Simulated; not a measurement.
# IrS (P1): convergence with wavefunction cutoff

Aim: find how far wavefunction cutoff must go before the results for IrS settle, at PBE. This setting moves, with any that are tied to it; all else stays.

Program: an electronic-structure code. These are calculated values, not measurements. Logs are shortened: lines on timing, memory, paths and dates and some standing lists are left out, and cuts for length are marked.

### 1 The cell of the first run

The typed cell holds 2 atoms: a = 3.423 Å, b = 3.423 Å, c = 3.423 Å, α = 80.78°, β = 80.78°, γ = 80.78°.

The cell was built by a generator and needn't be a form met in nature.

The cell isn't the ideal one: atoms moved at random, drawn with an rms of 0.05 Å.

### 2 With wavefunction cutoff 200 eV

File input.yaml:

```yaml
crystal:
  lattice:
    - [2.21795149, 1.28053489, 2.2709835]
    - [-2.21795149, 1.28053489, 2.2709835]
    - [0.0, -2.56106978, 2.2709835]
  atoms:
    - { symbol: Ir, position: [0.494215, 0.494126, 0.506456] }
    - { symbol: S, position: [0.0103, 0.002157, -0.00713] }
hamiltonian:
  xc: pbe
  pseudopotentials: { kind: paw }
kpoints:
  mp_grid: { grid: [6, 6, 6] }
scf:
  occupations: { method: fermi_dirac, width: 0.05 }
output:
  forces: true
  stress: true
  eigenvalues: true
basis:
  ecutwfc: "200 eV"
```

Potentials or basis: built-in PAW.

Launch:

```console
dft run input.yaml --threads 2 --pin off --max-ram 5632MiB --backend cpu --events-out ev --progress --plain --runs-dir out
```

It took 1.1 s on 2 threads of Arm Neoverse V2, shared host; peak memory 0.28 GiB.

Results:

| Property | Result |
| --- | --- |
| Free energy | -12825.1533 eV |
| Pressure | -25.8 GPa |
| Largest force | 0.235 eV/Å |
| Band gap on the k mesh | none (metal or under the smearing width) |

### 3 With wavefunction cutoff 250 eV

input.yaml: that of step 2 with these lines changed.

```diff
@@ -20,2 +20,2 @@
 basis:
-  ecutwfc: "200 eV"
+  ecutwfc: "250 eV"
```

Potentials or basis: built-in PAW.

Launch:

```console
dft run input.yaml --threads 2 --pin off --max-ram 5632MiB --backend cpu --events-out ev --progress --plain --runs-dir out
```

Wall time 1.4 s (2 threads of Arm Neoverse V2, shared host); peak memory 0.3 GiB.

What came out:

```
Free energy            : -12833.3771 eV
Pressure               : -25.4 GPa
Largest force          : 0.278 eV/Å
Band gap on the k mesh : none (metal or under the smearing width)
```

### 4 With wavefunction cutoff 300 eV

input.yaml: that of step 3 with these lines changed.

```diff
@@ -20,2 +20,2 @@
 basis:
-  ecutwfc: "250 eV"
+  ecutwfc: "300 eV"
```

Launch:

```console
dft run input.yaml --threads 2 --pin off --max-ram 5632MiB --backend cpu --events-out ev --progress --plain --runs-dir out
```

Run time: 1.5 s. Hardware: 2 threads of Arm Neoverse V2, shared host; peak memory 0.32 GiB.

What came out:

```
Free energy            : -12834.8537 eV
Pressure               : -27.0 GPa
Largest force          : 0.316 eV/Å
Band gap on the k mesh : none (metal or under the smearing width)
```

### 5 With wavefunction cutoff 350 eV

input.yaml: that of step 4 with these lines changed.

```diff
@@ -20,2 +20,2 @@
 basis:
-  ecutwfc: "300 eV"
+  ecutwfc: "350 eV"
```

Launch:

```console
dft run input.yaml --threads 2 --pin off --max-ram 5632MiB --backend cpu --events-out ev --progress --plain --runs-dir out
```

It took 2 s on 2 threads of Arm Neoverse V2, shared host; peak memory 0.33 GiB.

What came out:

```yaml
Free_energy: -12835.0313 eV
Pressure: -26.7 GPa
Largest_force: 0.308 eV/Å
Band_gap_on_the_k_mesh: none (metal or under the smearing width)
```

### 6 With wavefunction cutoff 400 eV

input.yaml: that of step 5 with these lines changed.

```diff
@@ -20,2 +20,2 @@
 basis:
-  ecutwfc: "350 eV"
+  ecutwfc: "400 eV"
```

Potentials or basis: built-in PAW.

Launch:

```console
dft run input.yaml --threads 2 --pin off --max-ram 5632MiB --backend cpu --events-out ev --progress --plain --runs-dir out
```

It took 2.2 s on 2 threads of Arm Neoverse V2, shared host; peak memory 0.34 GiB.

It converged, with:

| Item | Value |
| --- | --- |
| Free energy | -12835.0411 eV |
| Pressure | -26.7 GPa |
| Largest force | 0.308 eV/Å |
| Band gap on the k mesh | none (metal or under the smearing width) |

### 7 With wavefunction cutoff 450 eV

input.yaml: that of step 6 with these lines changed.

```diff
@@ -20,2 +20,2 @@
 basis:
-  ecutwfc: "400 eV"
+  ecutwfc: "450 eV"
```

Launch:

```console
dft run input.yaml --threads 2 --pin off --max-ram 5632MiB --backend cpu --events-out ev --progress --plain --runs-dir out
```

Run time: 2.4 s. Hardware: 2 threads of Arm Neoverse V2, shared host; peak memory 0.35 GiB.

It converged, with:

| Quantity | Value |
| --- | --- |
| Free energy | -12835.0423 eV |
| Pressure | -26.7 GPa |
| Largest force | 0.308 eV/Å |
| Band gap on the k mesh | none (metal or under the smearing width) |

### 8 With wavefunction cutoff 500 eV

input.yaml: that of step 7 with these lines changed.

```diff
@@ -20,2 +20,2 @@
 basis:
-  ecutwfc: "450 eV"
+  ecutwfc: "500 eV"
```

Launch:

```console
dft run input.yaml --threads 2 --pin off --max-ram 5632MiB --backend cpu --events-out ev --progress --plain --runs-dir out
```

Run time: 3.2 s. Hardware: 2 threads of Arm Neoverse V2, shared host; peak memory 0.37 GiB.

Results (log left out):

- Free energy: -12835.0435 eV
- Pressure: -26.7 GPa
- Largest force: 0.308 eV/Å
- Band gap on the k mesh: none (metal or under the smearing width)

### 9 With wavefunction cutoff 600 eV

input.yaml: that of step 8 with these lines changed.

```diff
@@ -20,2 +20,2 @@
 basis:
-  ecutwfc: "500 eV"
+  ecutwfc: "600 eV"
```

Potentials or basis: built-in PAW.

Launch:

```console
dft run input.yaml --threads 2 --pin off --max-ram 5632MiB --backend cpu --events-out ev --progress --plain --runs-dir out
```

It took 4.2 s on 2 threads of Arm Neoverse V2, shared host; peak memory 0.41 GiB.

Results (log left out):

- Free energy: -12835.0440 eV
- Pressure: -26.7 GPa
- Largest force: 0.308 eV/Å
- Band gap on the k mesh: none (metal or under the smearing width)

### 10 With wavefunction cutoff 800 eV

input.yaml: that of step 9 with these lines changed.

```diff
@@ -20,2 +20,2 @@
 basis:
-  ecutwfc: "600 eV"
+  ecutwfc: "800 eV"
```

Potentials or basis: built-in PAW.

Launch:

```console
dft run input.yaml --threads 2 --pin off --max-ram 5632MiB --backend cpu --events-out ev --progress --plain --runs-dir out
```

The log of the run:

```text
Warning: RAYON_NUM_THREADS=2 ignored (pool sized by the plan → 2); use --threads N
Engine: dft, aarch64-unknown-linux-gnu
Pseudopotentials: kind: paw
Pseudopotential: Ir, paw, valence charge 17, recommended cutoff 420 eV (normal), Ir.paw
Pseudopotential: S, paw, valence charge 6, recommended cutoff 420 eV (normal), S.paw
Functional definition: PBE
  parameter kappa = 0.804
  parameter beta = 0.06672455060314922
  exchange = pbe_x(kappa = kappa, mu = beta*pi^2/3)
  correlation = pbe_c(beta = beta)
Crystal: 2 atoms, lattice volume = 38.700 Å³
Basis set: ecut = 800 eV, 1973 PW (Γ), exchange–correlation on 64×64×64 points (8 copies of the dense FFT grid, shifted against one another)
Bands: 16, of which v1, the nominal top of the filled ones, is band 12 counted from 1 (11 counted from 0)
Symmetry: 1 space group operations
Space group: P1 (ITA 1), of the structure as read, at distance tolerance 3.4e-5 Å
k-points: 112 of 216 (time reversal used)
Non-local potential: Ir, projectors of the file, l = 0: 3, l = 1: 2, l = 2: 2, l = 3: 1
Non-local potential: S, projectors of the file, l = 0: 2, l = 1: 2, l = 2: 2
PAW form: soft (Blöchl's): semilocal exchange-correlation on the pseudo side does not see the compensation charge
PAW one-centre angular grid: Ir, 590 points (default); XC on 64 Gauss nodes
PAW one-centre angular grid: S, 110 points (default); XC on 64 Gauss nodes
Initial density: superposition of atomic densities (neutral atoms: chi_scale 0, normalization atom), corrected by the library's trained network
Initial wavefunctions: pseudopotential atomic-orbital guess
Functional: x = pbe(κ = 0.804, μ = 0.2195149727645171), c = pbe(β = 0.06672455060314922)
SCF iter   1: F=—  HF=-12835.046108 eV  |F-HF|=—  |Δ(HF+E_count)|=         —  Δρ=6.95e-3  dr2=1.93e-2  ethr=1.77e-3  ⟨swp⟩=5.2  Hψ=9015  notcnv=0
preconditioner: auto → Kerker (q_TF=auto, 2.502 Å⁻¹)  [metal: Δε(μ)=0.017 eV  Ē_g=8.147 eV  σ=0.050 eV  W_gap=0.09  n_scr=12 (ndim 8)  ℏωp=23.1 eV  f_vac=0.000  D(μ)=3.82/eV (n_scr^D=50)]
SCF iter   2: F=—  HF=-12835.044879 eV  |F-HF|=—  |Δ(HF+E_count)|=   1.23e-3  Δρ=3.93e-3  dr2=6.77e-3  ethr=8.41e-5  ⟨swp⟩=1.0  Hψ=2689  notcnv=0
SCF iter   3: F=—  HF=-12835.044150 eV  |F-HF|=—  |Δ(HF+E_count)|=   7.29e-4  Δρ=5.73e-4  dr2=4.72e-5  ethr=2.94e-5  ⟨swp⟩=1.0  Hψ=1790  notcnv=0
SCF iter   4: F=—  HF=-12835.044167 eV  |F-HF|=—  |Δ(HF+E_count)|=   1.67e-5  Δρ=1.69e-4  dr2=1.41e-5  ethr=2.05e-7  ⟨swp⟩=2.5  Hψ=2947  notcnv=0
SCF iter   5: F=—  HF=-12835.044165 eV  |F-HF|=—  |Δ(HF+E_count)|=   1.48e-6  Δρ=3.56e-5  dr2=4.77e-7  ethr=6.13e-8  ⟨swp⟩=1.0  Hψ=1790  notcnv=0
SCF iter   6: F=-12835.044165 eV  HF=-12835.044165 eV  |F-HF|=7.02e-10  |Δ(HF+E_count)|=   6.43e-8  Δρ=8.45e-6  dr2=1.74e-8  ethr=4.35e-10  ⟨swp⟩=5.0  Hψ=7211  notcnv=0
SCF 1 converged in 6 iterations: F = -12835.044165 eV  dr2 = 1.74e-8
SCF converged after 6 iterations
Free energy (F): -12835.044165 eV
Harris-Foulkes:  -12835.044165 eV  (|F-HF|=7.02e-10)
Internal energy: -12835.012124 eV  (E = F + TS)
E sigma→0 (E₀):  -12835.028144 eV
Entropy (-TS):   -0.032042 eV (-16.021 meV/atom)
Fermi energy:    11.804689 eV
--- Per-component energies (eV) ---
  E_band       = -259.938042
  E_kinetic    = 720.605297
  E_local      = -1874.375708  (includes V_loc(G=0)·N_el)
  E_nonlocal   = 103.065322
  E_hartree    = 703.679987
  E_xc         = -358.955325
  E_vxc        = -379.287016  (∫ρ·V_xc dr)
  E_paw        = -9823.847118  (= ΣΔE_a)
  E_vpaw       = -237.303393  (= ΣTr[D̂ρ^β])
  E_aug_tail   = -0.000015  (compensation charges beyond the density's cutoff)
  E_ewald      = -2305.184563
  E_smearing   = -0.032042  (= −TS)
  E_closure    = -0.000000  (closes the sum)
  Σ components = -12835.044165   (vs F -12835.044165, Δ=0.00e0)
--- Forces (eV/Å), atoms counted from 1 ---
  atom   1  Ir    -0.08095725    -0.29737989     0.00273857
  atom   2  S      0.08095546     0.29737127    -0.00273668
  max |Σ_I F_I| component: 8.63e-6 eV/Å
--- Stress (GPa, compression-positive) ---
      -31.126853       0.002879       0.011998
        0.002879     -31.085317       0.014636
        0.011992       0.014640     -17.939865
  P = ⅓ Tr σ = -26.7173 GPa (-267.173 kbar)
--- Band table (eV; the first three rows and the last of 112) ---
  k-point 0: bands = ["-79.6647", "-36.5856", "-36.5816", "-36.4111", "-2.2266", "9.0277", "9.0559", "9.8348", "9.9206", "10.5455", "10.6478", "10.7775", "10.9643", "12.2590", "20.8818", "20.9124"]
  k-point 1: bands = ["-79.6646", "-36.5896", "-36.5811", "-36.4139", "-2.0052", "7.7706", "8.7358", "9.4472", "9.6844", "10.0727", "10.9814", "11.7819", "11.8074", "13.5756", "20.2575", "20.5508"]
  k-point 2: bands = ["-79.6643", "-36.5979", "-36.5800", "-36.4190", "-1.4833", "5.8559", "8.0612", "9.2377", "9.6029", "10.7829", "11.1849", "12.6702", "13.3096", "15.2400", "18.6739", "18.9956"]
  k-point 111: bands = ["-79.6630", "-36.6038", "-36.5998", "-36.4444", "-0.1147", "6.2845", "6.4338", "6.4377", "11.7552", "11.7568", "12.4385", "13.9533", "14.1277", "14.3150", "15.7326", "15.7627"]
```

It took 5.4 s on 2 threads of Arm Neoverse V2, shared host; peak memory 0.47 GiB.

Results:

```
Free energy            : -12835.0442 eV
Pressure               : -26.7 GPa
Largest force          : 0.308 eV/Å
Band gap on the k mesh : none (metal or under the smearing width)
```

### 11 Summary

| wavefunction cutoff | energy less the tightest run, at zero smearing (meV/atom) | pressure (GPa) | largest force (eV/Å) | SCF cycles | CPU time (s) | peak memory (GiB) |
| --- | --- | --- | --- | --- | --- | --- |
| 200 eV | 4944.33 | -25.76 | 0.235 | 7 | 2 | 0.28 |
| 250 eV | 833.67 | -25.43 | 0.278 | 7 | 2.8 | 0.3 |
| 300 eV | 95.24 | -26.96 | 0.316 | 6 | 2.9 | 0.32 |
| 350 eV | 6.45 | -26.70 | 0.308 | 6 | 3.8 | 0.33 |
| 400 eV | 1.55 | -26.71 | 0.308 | 6 | 4.2 | 0.34 |
| 450 eV | 0.94 | -26.72 | 0.308 | 6 | 4.7 | 0.35 |
| 500 eV | 0.32 | -26.72 | 0.308 | 6 | 6.3 | 0.37 |
| 600 eV | 0.09 | -26.72 | 0.308 | 6 | 8.1 | 0.41 |
| 800 eV | 0.00 | -26.72 | 0.308 | 6 | 11 | 0.47 |

Against the tightest run, the energy stays within 1 meV/atom from 450 eV on; the pressure stays within 0.1 GPa from 350 eV on; the largest force stays within 0.005 eV/Å from 350 eV on. The tightest run that finished is the yardstick and may itself not be fully converged.
